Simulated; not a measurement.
# Dielectric response of LiF (110) films, part 2 of 5

How well do thin rocksalt LiF (110) films screen a perpendicular field?

Plane-wave DFT, PBE, built-in PAW (set soft_1); PAW set soft_1 (the session's first sound run).

So far. Step 2 (Relaxation, 10 atoms, units 5): The gap is 6.06 eV, with the valence edge 7.14 eV and the conduction edge 1.08 eV under the upper vacuum level. Step 3 (The relaxed film, single point, 10 atoms, units 5): The gap is 6.06 eV, with the valence edge 7.14 eV and the conduction edge 1.09 eV under the upper vacuum level.

## 4. Atoms held, 10 atoms, units 5, field 0.1 V/Å

A sawtooth potential applies the field, turning back in the middle of the vacuum. With the dipole correction the typed value is the field outside the slab. The induced dipole is small, so the SCF threshold is tight.

File input.yaml:

```yaml
crystal:
  lattice:
    - [2.84964033, 0.0, 0.0]
    - [0.0, 4.03, 0.0]
    - [0.0, 0.0, 23.6992806564]
  atoms:
    - { symbol: Li, position: [0.5, 0.5, 0.3853398692] }
    - { symbol: F, position: [0.5, 0.0, 0.3798196814] }
    - { symbol: Li, position: [0.0, 0.0, 0.4354490465] }
    - { symbol: F, position: [0.0, 0.5, 0.4380127554] }
    - { symbol: Li, position: [0.5, 0.5, 0.5000000002] }
    - { symbol: F, position: [0.5, 0.0, 0.4999999971] }
    - { symbol: Li, position: [0.0, 0.0, 0.5645509555] }
    - { symbol: F, position: [0.0, 0.5, 0.5619872427] }
    - { symbol: Li, position: [0.5, 0.5, 0.614660131] }
    - { symbol: F, position: [0.5, 0.0, 0.6201803208] }
kpoints:
  mp_grid: { grid: [10, 6, 1] }
hamiltonian:
  xc: pbe
  pseudopotentials: { kind: paw, paw: { folder: soft_1 } }
scf:
  occupations: { method: fixed }
  convergence: { dr2_threshold: 1.0e-10 }
efield:
  axis: 3
  dipole_correction: true
  ramp_position: 0.9514
  ramp_width: 0.0972
  amplitude: 0.1
output:
  write_potential: true
  write_density: true
  volumetric_format: npy
```

Run with:

```sh
> dft run input.yaml --threads 4 --pin off --max-ram 8192MiB --backend cpu --events-out ev --progress --plain --runs-dir out
```

Numbers of over 12 decimals in the logs are rounded to 6 here.

Output:

```text
[...]
Crystal: 10 atoms, lattice volume = 272.164 Å³
Basis set: ecut = 420 eV, 5335 PW (Γ)
Bands: 35, of which v1, the nominal top of the filled ones, is band 25 counted from 1 (24 counted from 0)
Symmetry: 4 space group operations
k-points: 24 of 60
[...]
SCF iter   1: F=—  HF=-5084.035644 eV  |F-HF|=—  |Δ(HF+E_count)|=         —  Δρ=6.51e-2  dr2=1.21e1  ethr=3.10e-3  p=0.054 e·Å  D=3.57e-2 V/Å  ΔV_dip=-0.85 eV  dr2_dipole=8.88e-4  V_vac-E_F(+/−)=15.49/14.26 eV  ⟨swp⟩=5.5  Hψ=3382  notcnv=0  defer=180
[...]
SCF iter  12: F=-5079.796191 eV  HF=-5079.796191 eV  |F-HF|=1.09e-11  |Δ(HF+E_count)|=  2.38e-10  Δρ=9.07e-8  dr2=7.78e-12  ethr=1.00e-12  p=0.026 e·Å  D=1.73e-2 V/Å  ΔV_dip=-0.41 eV  dr2_dipole=2.82e-15  V_vac-E_F(+/−)=7.81/6.14 eV  ⟨swp⟩=16.1  Hψ=4753  notcnv=0
SCF 1 converged in 12 iterations: F = -5079.796191 eV  dr2 = 7.78e-12
[...]
SCF converged after 12 iterations
[...]
Free energy (F): -5079.796191 eV
[...]
Internal energy: -5079.796191 eV  (E = F + TS)
E sigma→0 (E₀):  -5079.796191 eV
Fermi energy:    -4.344733 eV
Dipole field:    D = 0.017274 V/Å  (p = 0.025981 e·Å, saw-weighted, corrected)
Work function:   not extracted (applied field tilts the vacuum); planar V_es + V_field profile in the machine report
[...]
--- Band table (eV; the first three rows and the last of 24) ---
  k-point 0: bands = [... 21 lower, -5.0738, -5.0338, -4.6168, -4.3447, 1.3142, 1.8683, 2.4506, 3.5201, ... 6 higher]
  k-point 1: bands = [... 21 lower, -5.0966, -5.0165, -4.6258, -4.3533, 1.5520, 2.1037, 2.7045, 3.7687, ... 6 higher]
  k-point 2: bands = [... 21 lower, -5.1507, -4.9894, -4.6431, -4.3701, 2.2317, 2.7699, 3.4532, 4.4809, ... 6 higher]
  k-point 23: bands = [... 21 lower, -5.3718, -5.3086, -5.1569, -4.8029, 4.7199, 5.3386, 6.3133, 7.2118, ... 6 higher]
```

The job ended after 7.8 s (4 threads of Arm Neoverse V1, shared host; peak memory 0.6 GiB; 30 s of CPU time).

This step gave:

```
gap on the k-mesh       : 5.659 eV
dipole along the normal : 0.02598 e·Å
```

The dipole is 0.0260 e·Å, and the gap on the mesh 5.659 eV.

## 5. Single point, 10 atoms, units 5, field -0.1 V/Å

Edit input.yaml of step 4 so:

```diff
@@ -29,3 +29,3 @@
   ramp_width: 0.0972
-  amplitude: 0.1
+  amplitude: -0.1
 output:
```

Output:

```text
[...]
Crystal: 10 atoms, lattice volume = 272.164 Å³
Basis set: ecut = 420 eV, 5335 PW (Γ)
Bands: 35, of which v1, the nominal top of the filled ones, is band 25 counted from 1 (24 counted from 0)
Symmetry: 4 space group operations
k-points: 24 of 60
[...]
k-point 0: bands = [... 21 lower, -5.0738, -5.0338, -4.6168, -4.3447, 1.3142, 1.8683, 2.4506, 3.5201, ... 6 higher]
  k-point 1: bands = [... 21 lower, -5.0966, -5.0165, -4.6258, -4.3533, 1.5520, 2.1037, 2.7045, 3.7687, ... 6 higher]
  k-point 2: bands = [... 21 lower, -5.1507, -4.9894, -4.6431, -4.3701, 2.2317, 2.7699, 3.4532, 4.4809, ... 6 higher]
  k-point 23: bands = [... 21 lower, -5.3718, -5.3086, -5.1569, -4.8029, 4.7199, 5.3386, 6.3133, 7.2118, ... 6 higher]
[key lines of the parts left out:]
SCF converged after 12 iterations
Free energy (F): -5079.796191 eV
Fermi energy:    -4.344732 eV
Dipole field:    D = -0.017274 V/Å  (p = -0.025981 e·Å, saw-weighted, corrected)
```

Wall time 7.9 s (4 threads); peak memory 0.6 GiB; 30 s of CPU time.

The dipole is -0.0260 e·Å, and the gap on the mesh 5.659 eV.

## 6. Response with the atoms held, 10 atoms, units 5

This step: plane-wave DFT, PBE, built-in PAW (set soft_1); response to a field along the normal, atoms held; PAW set soft_1.

The two fields give this film's response with the atoms held: the electronic part.

This step gave:

```yaml
equivalent_conductor_thickness_p_eps_0ae: 4.094 Å
distance_between_the_outer_atoms: 5.696 Å
thickness: 7.124 Å
```

Local field over the applied field, running mean. From the potentials at -0.1 and 0.1 V/Å; running mean over 1.425 Å, taken twice. Table of local field over applied field by z:

```tsv
z (Å)	local field over applied field
4.5	1.000
5.0	0.999
5.5	0.998
6.0	0.993
6.5	0.980
7.0	0.944
7.5	0.867
8.0	0.746
8.5	0.608
9.0	0.503
9.5	0.456
10.0	0.459
10.5	0.477
11.0	0.488
11.5	0.489
12.0	0.489
12.5	0.489
13.0	0.483
13.5	0.466
14.0	0.453
14.5	0.476
15.0	0.560
15.5	0.690
16.0	0.823
16.5	0.919
17.0	0.969
17.5	0.990
18.0	0.997
18.5	0.999
19.0	1.000
19.5	1.000
```

The induced electron density oscillates, so the rows of the table below give means over windows of 0.5 Å about each position, cut where the curve ends. Its maxima inside the range that stand out by 2 % of the span (Å: e/Å³ per V/Å): 8.29: 0.00265, 9.04: 0.00123, 9.92: -3.2e-4, 10.52: 6.3e-5, 11.26: 4.8e-4, 12.00: 3.2e-4, 12.89: 2.1e-4, 13.48: 7.6e-4, 14.07: 6.2e-4, 14.81: -6.5e-4. Its minima: 8.89: 6.5e-4, 9.63: -6.2e-4, 10.22: -7.6e-4, 10.81: -2.1e-4, 11.70: -3.2e-4, 12.44: -4.8e-4, 13.18: -6.3e-5, 13.78: 3.2e-4, 14.66: -0.00123, 15.40: -0.00265.

Electrons, planar mean, per unit field. Induced electron density against z; means over each step:

z (Å), induced electron density (e/Å³ per V/Å) and a bar from the least value:
```
      4.5    0.00000 ################
      5.0    0.00000 ################
      5.5    0.00001 ################
      6.0    0.00004 ################
      6.5    0.00013 #################
      7.0    0.00037 ###################
      7.5    0.00099 #######################
      8.0    0.00208 ##############################
      8.5    0.00202 ##############################
      9.0    0.00089 ######################
      9.5   -0.00029 ##############
     10.0   -0.00049 #############
     10.5   -0.00020 ###############
     11.0    0.00003 ################
     11.5    0.00014 #################
     12.0    0.00002 ################
     12.5   -0.00025 ##############
     13.0    0.00009 #################
     13.5    0.00051 ###################
     14.0    0.00047 ###################
     14.5   -0.00060 ############
     15.0   -0.00132 #######
     15.5   -0.00241 
     16.0   -0.00138 #######
     16.5   -0.00056 ############
     17.0   -0.00019 ###############
     17.5   -0.00006 ################
     18.0   -0.00002 ################
     18.5   -0.00001 ################
     19.0    0.00000 ################
     19.5    0.00000 ################
```

By hand: between -0.1 and 0.1 V/Å the dipole changes by 0.05196 e·Å, a slope of 0.2598 e·Å²/V. A perfect conductor of thickness t has p = ε₀AEt, so t = 180.95 × 0.2598 / 11.484 = 4.09 Å (e/ε₀ = 180.95 V·Å, A in Å²).

The induced dipole is that of a conductor 4.09 Å thick.

## 7. Field on, atoms free, 10 atoms, field 0.05 V/Å

This step: plane-wave DFT, PBE, built-in PAW (set soft_1); PAW set soft_1.

Now the atoms may follow the field. A weak field makes forces of meV/Å to tens of meV/Å, so the force tolerance is set well below the usual one.

Edit input.yaml of step 5 so:

```diff
@@ -27,5 +27,8 @@
   dipole_correction: true
-  ramp_position: 0.9514
-  ramp_width: 0.0972
-  amplitude: -0.1
+  ramp_position: 0.97
+  ramp_width: 0.06
+  amplitude: 0.05
+relax:
+  f_tol: 0.0006
+  max_steps: 70
 output:
```

Output:

```text
[...]
Crystal: 10 atoms, lattice volume = 272.164 Å³
Basis set: ecut = 420 eV, 5335 PW (Γ), exchange–correlation on 40×54×320 points (8 copies of the dense FFT grid, shifted against one another)
Bands: 35, of which v1, the nominal top of the filled ones, is band 25 counted from 1 (24 counted from 0)
Symmetry: 4 space group operations
k-points: 24 of 60
[...]
SCF iter   1: F=—  HF=-5084.033796 eV  |F-HF|=—  |Δ(HF+E_count)|=         —  Δρ=6.51e-2  dr2=1.21e1  ethr=3.10e-3  p=0.027 e·Å  D=1.79e-2 V/Å  ΔV_dip=-0.42 eV  dr2_dipole=2.22e-4  V_vac-E_F(+/−)=15.23/14.57 eV  ⟨swp⟩=5.5  Hψ=3382  notcnv=0  defer=180
[...]
SCF iter  12: F=-5079.794820 eV  HF=-5079.794820 eV  |F-HF|=4.73e-11  |Δ(HF+E_count)|=  2.39e-10  Δρ=8.31e-8  dr2=5.76e-12  ethr=1.00e-12  p=0.013 e·Å  D=8.64e-3 V/Å  ΔV_dip=-0.20 eV  dr2_dipole=7.18e-16  V_vac-E_F(+/−)=7.50/6.62 eV  ⟨swp⟩=7.0  Hψ=3755  notcnv=0
SCF 1 converged in 12 iterations: F = -5079.794820 eV  dr2 = 5.76e-12
[...]
relax step   1: F+E_penalty+E_count = -5079.79481983 eV  Δ(F+E_penalty+E_count) = +0.000e0 eV  max|allowed force component| = 2.663e-2 eV/Å  Δτ_max = 0.0000 Å  (12 SCF iters, accepted)
[...]
SCF iter   6: F=-5079.795004 eV  HF=-5079.795004 eV  |F-HF|=4.46e-11  |Δ(HF+E_count)|=   1.13e-9  Δρ=2.46e-7  dr2=6.73e-11  ethr=1.00e-12  p=0.018 e·Å  D=1.22e-2 V/Å  ΔV_dip=-0.29 eV  dr2_dipole=1.10e-16  V_vac-E_F(+/−)=7.48/6.69 eV  ⟨swp⟩=5.3  Hψ=4339  notcnv=0
SCF 2 converged in 6 iterations: F = -5079.795004 eV  dr2 = 6.73e-11
[...]
relax step   2: F+E_penalty+E_count = -5079.79500393 eV  Δ(F+E_penalty+E_count) = -1.841e-4 eV  max|allowed force component| = 1.663e-2 eV/Å  Δτ_max = 0.0023 Å  (6 SCF iters, accepted)
SCF iter   1: F=—  HF=-5079.795084 eV  |F-HF|=—  |Δ(HF+E_count)|=         —  Δρ=6.60e-5  dr2=6.07e-5  ethr=4.35e-7  p=0.018 e·Å  D=1.22e-2 V/Å  ΔV_dip=-0.29 eV  dr2_dipole=2.48e-5  V_vac-E_F(+/−)=7.49/6.69 eV  ⟨swp⟩=3.0  Hψ=1671  notcnv=0  defer=192
[...]
SCF iter   6: F=-5079.795066 eV  HF=-5079.795066 eV  |F-HF|=5.37e-11  |Δ(HF+E_count)|=  6.17e-10  Δρ=2.24e-7  dr2=5.47e-11  ethr=1.00e-12  p=0.023 e·Å  D=1.50e-2 V/Å  ΔV_dip=-0.36 eV  dr2_dipole=3.20e-12  V_vac-E_F(+/−)=7.48/6.75 eV  ⟨swp⟩=5.1  Hψ=4110  notcnv=0
SCF 3 converged in 6 iterations: F = -5079.795066 eV  dr2 = 5.47e-11
relax step   3: F+E_penalty+E_count = -5079.79506552 eV  Δ(F+E_penalty+E_count) = -6.160e-5 eV  max|allowed force component| = 2.563e-3 eV/Å  Δτ_max = 0.0010 Å  (6 SCF iters, accepted)
SCF iter   1: F=—  HF=-5079.795054 eV  |F-HF|=—  |Δ(HF+E_count)|=         —  Δρ=1.36e-5  dr2=1.15e-6  ethr=9.23e-8  p=0.023 e·Å  D=1.50e-2 V/Å  ΔV_dip=-0.36 eV  dr2_dipole=1.73e-7  V_vac-E_F(+/−)=7.48/6.75 eV  ⟨swp⟩=2.4  Hψ=1491  notcnv=0  defer=134
[...]
SCF iter   5: F=-5079.795067 eV  HF=-5079.795067 eV  |F-HF|=9.09e-13  |Δ(HF+E_count)|=  1.18e-11  Δρ=1.66e-7  dr2=2.52e-11  ethr=1.00e-12  p=0.023 e·Å  D=1.52e-2 V/Å  ΔV_dip=-0.36 eV  dr2_dipole=1.58e-14  V_vac-E_F(+/−)=7.48/6.76 eV  ⟨swp⟩=7.1  Hψ=3819  notcnv=0
SCF 4 converged in 5 iterations: F = -5079.795067 eV  dr2 = 2.52e-11
relax step   4: F+E_penalty+E_count = -5079.79506722 eV  Δ(F+E_penalty+E_count) = -1.699e-6 eV  max|allowed force component| = 5.058e-4 eV/Å  Δτ_max = 0.0004 Å  (5 SCF iters, accepted)
NSCF: frozen V_eff on 24 k-points
[...]
SCF converged after 5 iterations
[...]
Free energy (F): -5079.795067 eV
[...]
Internal energy: -5079.795067 eV  (E = F + TS)
E sigma→0 (E₀):  -5079.795067 eV
Fermi energy:    -4.471278 eV
Dipole field:    D = 0.015226 V/Å  (p = 0.022901 e·Å, saw-weighted, corrected)
Work function:   not extracted (applied field tilts the vacuum); planar V_es + V_field profile in the machine report
[...]
--- Forces (eV/Å), atoms counted from 1 ---
  atom   1  Li     0.00000000     0.00000000    -0.00033989
  atom   2  F      0.00000000     0.00000000    -0.00009950
  atom   3  Li     0.00000000     0.00000000     0.00050504
  atom   4  F      0.00000000     0.00000000     0.00018035
  atom   5  Li     0.00000000     0.00000000    -0.00037065
  atom   6  F      0.00000000     0.00000000    -0.00010491
  atom   7  Li     0.00000000     0.00000000     0.00041056
  atom   8  F      0.00000000     0.00000000     0.00010304
  atom   9  Li     0.00000000     0.00000000    -0.00024838
  atom  10  F      0.00000000     0.00000000    -0.00004365
  max |Σ_I F_I| component: 8.00e-6 eV/Å
--- Band table (eV; the first three rows and the last of 24) ---
  k-point 0: bands = [... 21 lower, -5.0733, -5.0731, -4.4890, -4.4713, 1.5307, 1.6684, 2.7277, 3.4009, ... 6 higher]
  k-point 1: bands = [... 21 lower, -5.0957, -5.0654, -4.4978, -4.4801, 1.7696, 1.9021, 2.9834, 3.6489, ... 6 higher]
  k-point 2: bands = [... 21 lower, -5.1492, -5.0717, -4.5168, -4.4954, 2.4476, 2.5687, 3.7392, 4.3683, ... 6 higher]
  k-point 23: bands = [... 21 lower, -5.3087, -5.2823, -5.2671, -4.8325, 4.7540, 5.3101, 6.3185, 7.4079, ... 6 higher]
--- Relaxed structure (4 steps of the walk, 4 accepted, 0 SCFs on fresh bases) ---
  F+E_penalty+E_count = -5079.79506722 eV   max|allowed force component| = 5.058e-4 eV/Å
  atoms:
    - { symbol: Li, position: [0.5, 0.500000, 0.385441] }
    - { symbol: F, position: [0.5, 0.0, 0.379686] }
    - { symbol: Li, position: [0.0, 0.0, 0.435475] }
    - { symbol: F, position: [0.0, 0.500000, 0.437981] }
    - { symbol: Li, position: [0.5, 0.500000, 0.500112] }
    - { symbol: F, position: [0.5, 0.0, 0.499886] }
    - { symbol: Li, position: [0.0, 0.0, 0.564592] }
    - { symbol: F, position: [0.0, 0.500000, 0.561968] }
    - { symbol: Li, position: [0.5, 0.500000, 0.614786] }
    - { symbol: F, position: [0.5, 0.0, 0.620073] }
```

The job ended after 16 s (4 threads; peak memory 0.56 GiB).

No atom moved by 0.005 Å in the relaxation.

This step gave:

```
gap on the k-mesh       : 6.002 eV
dipole along the normal : 0.02290 e·Å
```

The relaxation took 4 steps and lowered the energy by 2.5e-4 eV; the largest force on the free atoms ends at 5.1e-4 eV/Å.

The dipole is 0.0229 e·Å, and the gap on the mesh 6.002 eV.

## 8. Field on, atoms free, 10 atoms, field -0.05 V/Å

The opposite sign, again from the field-free geometry; the difference of the two cancels what relaxes without a field.

Edit input.yaml of step 7 so:

```diff
@@ -29,3 +29,3 @@
   ramp_width: 0.06
-  amplitude: 0.05
+  amplitude: -0.05
 relax:
```

Output:

```text
[...]
Crystal: 10 atoms, lattice volume = 272.164 Å³
Basis set: ecut = 420 eV, 5335 PW (Γ), exchange–correlation on 40×54×320 points (8 copies of the dense FFT grid, shifted against one another)
Bands: 35, of which v1, the nominal top of the filled ones, is band 25 counted from 1 (24 counted from 0)
Symmetry: 4 space group operations
k-points: 24 of 60
[...]
- { symbol: F, position: [0.5, 0.0, 0.379927] }
    - { symbol: Li, position: [0.0, 0.0, 0.435408] }
    - { symbol: F, position: [0.0, 0.500000, 0.438032] }
    - { symbol: Li, position: [0.5, 0.500000, 0.499888] }
    - { symbol: F, position: [0.5, 0.0, 0.500114] }
    - { symbol: Li, position: [0.0, 0.0, 0.564525] }
    - { symbol: F, position: [0.0, 0.500000, 0.562019] }
    - { symbol: Li, position: [0.5, 0.500000, 0.614559] }
    - { symbol: F, position: [0.5, 0.0, 0.620314] }
[key lines of the parts left out:]
SCF converged after 5 iterations
Free energy (F): -5079.795067 eV
Fermi energy:    -4.471277 eV
Dipole field:    D = -0.015226 V/Å  (p = -0.022901 e·Å, saw-weighted, corrected)
```

Run time: 16 s. Hardware: 4 threads; peak memory 0.56 GiB.

No atom moved by 0.005 Å in the relaxation.

The relaxation took 4 steps and lowered the energy by 2.5e-4 eV; the largest force on the free atoms ends at 5.1e-4 eV/Å.

The dipole is -0.0229 e·Å, and the gap on the mesh 6.002 eV.

## 9. Response with the atoms relaxed, 10 atoms, units 5

This step: plane-wave DFT, PBE, built-in PAW (set soft_1); response to a field along the normal, atoms relaxed; PAW set soft_1.

The two relaxed runs give the static response.

This step gave:

| Property | Result |
| --- | --- |
| equivalent conductor thickness p/(ε₀AE) | 7.217 Å |
| distance between the outer atoms | 5.697 Å |

Local field over the applied field, running mean. From the potentials at -0.05 and 0.05 V/Å; running mean over 1.425 Å, taken twice. Table of local field over applied field by z:

```tsv
z (Å)	local field over applied field
4.5	1.000
5.0	0.999
5.5	0.998
6.0	0.993
6.5	0.976
7.0	0.890
7.5	0.708
8.0	0.518
8.5	0.335
9.0	0.176
9.5	0.0297
10.0	0.0208
10.5	0.0729
11.0	0.124
11.5	0.119
12.0	0.119
12.5	0.122
13.0	0.101
13.5	0.0312
14.0	0.0171
14.5	0.104
15.0	0.282
15.5	0.433
16.0	0.636
16.5	0.817
17.0	0.958
17.5	0.989
18.0	0.997
18.5	0.999
19.0	1.000
19.5	1.000
```

The induced dipole is that of a conductor 7.22 Å thick.

## 10. Relaxing the film, 16 atoms, units 8

This step: plane-wave DFT, PBE, built-in PAW (set soft_1); PAW set soft_1.

System of this step: LiF (110), 8 units. The cell holds 16 atoms: 8 Li and 8 F. Its edges and angles: a = 2.850 Å, b = 4.030 Å, c = 27.974 Å, α = 90.0°, β = 90.0°, γ = 90.0°. It derives from LiF (rocksalt LiF). Vacuum lies along c.

The next thickness, treated alike, so that differences show the interior and the faces cancel.

File input.yaml:

```yaml
crystal:
  lattice:
    - [2.84964033, 0.0, 0.0]
    - [0.0, 4.03, 0.0]
    - [0.0, 0.0, 27.9737411486]
  atoms:
    - { symbol: Li, position: [0.5, 0.5, 0.3217302953] }
    - { symbol: F, position: [0.5, 0.0, 0.3217302953] }
    - { symbol: Li, position: [0.0, 0.0, 0.3726644966] }
    - { symbol: F, position: [0.0, 0.5, 0.3726644966] }
    - { symbol: Li, position: [0.5, 0.5, 0.423598698] }
    - { symbol: F, position: [0.5, 0.0, 0.423598698] }
    - { symbol: Li, position: [0.0, 0.0, 0.4745328993] }
    - { symbol: F, position: [0.0, 0.5, 0.4745328993] }
    - { symbol: Li, position: [0.5, 0.5, 0.5254671007] }
    - { symbol: F, position: [0.5, 0.0, 0.5254671007] }
    - { symbol: Li, position: [0.0, 0.0, 0.576401302] }
    - { symbol: F, position: [0.0, 0.5, 0.576401302] }
    - { symbol: Li, position: [0.5, 0.5, 0.6273355034] }
    - { symbol: F, position: [0.5, 0.0, 0.6273355034] }
    - { symbol: Li, position: [0.0, 0.0, 0.6782697047] }
    - { symbol: F, position: [0.0, 0.5, 0.6782697047] }
kpoints:
  mp_grid: { grid: [10, 6, 1] }
hamiltonian:
  xc: pbe
  pseudopotentials: { kind: paw, paw: { folder: soft_1 } }
scf:
  occupations: { method: fixed }
  convergence: { dr2_threshold: 1.0e-09 }
efield:
  axis: 3
  dipole_correction: true
  ramp_position: 0.97
  ramp_width: 0.06
relax:
  f_tol: 0.003
  max_steps: 100
output:
  write_potential: true
  write_density: true
  volumetric_format: npy
```

Output:

```text
[...]
Crystal: 16 atoms, lattice volume = 321.252 Å³
Basis set: ecut = 420 eV, 6313 PW (Γ), exchange–correlation on 40×54×384 points (8 copies of the dense FFT grid, shifted against one another)
Bands: 56, of which v1, the nominal top of the filled ones, is band 40 counted from 1 (39 counted from 0)
Symmetry: 4 space group operations
k-points: 24 of 60
[...]
- { symbol: Li, position: [0.5, 0.5, 0.526758] }
    - { symbol: F, position: [0.5, 0.0, 0.525941] }
    - { symbol: Li, position: [0.0, 0.0, 0.575910] }
    - { symbol: F, position: [0.0, 0.5, 0.577193] }
    - { symbol: Li, position: [0.5, 0.5, 0.632916] }
    - { symbol: F, position: [0.5, 0.0, 0.630122] }
    - { symbol: Li, position: [0.0, 0.0, 0.674378] }
    - { symbol: F, position: [0.0, 0.5, 0.679385] }
[key lines of the parts left out:]
SCF converged after 5 iterations
Free energy (F): -8128.336383 eV
Fermi energy:    -3.584010 eV
Dipole field:    D = 0.000000 V/Å  (p = 0.000000 e·Å, saw-weighted, corrected)
Work function:   Φ+ = 7.2030 eV   Φ− = 7.2031 eV
```

Elapsed: 52 s, on 4 threads; peak memory 0.83 GiB.

Relaxation path:

```tsv
step	energy less that of the first step (eV)	largest force component (eV/Å)
1	0.0000	0.6589
2	-0.0800	0.3583
3	-0.1454	0.1537
4	-0.1600	0.0502
5	-0.1615	0.0030
6	-0.1615	0.0008
```

Forces are held to the 4 operations that the run works with; a distortion that breaks them can't arise in this run.

The atoms that moved most (Å):

```tsv
atom	dx	dy	dz	length
Li13	0.000	0.000	0.156	0.156
Li3	0.000	0.000	-0.156	0.156
Li15	0.000	0.000	-0.109	0.109
Li1	0.000	0.000	0.109	0.109
F14	0.000	0.000	0.078	0.078
F4	0.000	0.000	-0.078	0.078
Li9	0.000	0.000	0.036	0.036
Li7	0.000	0.000	-0.036	0.036
```

The relaxation took 6 steps and lowered the energy by 0.16 eV; the largest force on the free atoms ends at 8.1e-4 eV/Å.

The gap is 6.14 eV, with the valence edge 7.20 eV and the conduction edge 1.07 eV under the upper vacuum level.

(Part 2 of 5 ends here.)

[Logs are printed without paths, hosts, clocks, repeated set-up lines and the standing remarks that a program may print on its own settings, such as how far it seeks lower states.]

[Hosts, paths, dates, database ids (printed as entryN), source tags and the programs' standing remarks are cut or masked in the printed files.]

[Maps of the electrostatic potential energy from the program leave out the sawtooth potential of an applied field or a dipole correction, so their vacuum need not be flat; planar profiles and work functions include it.]
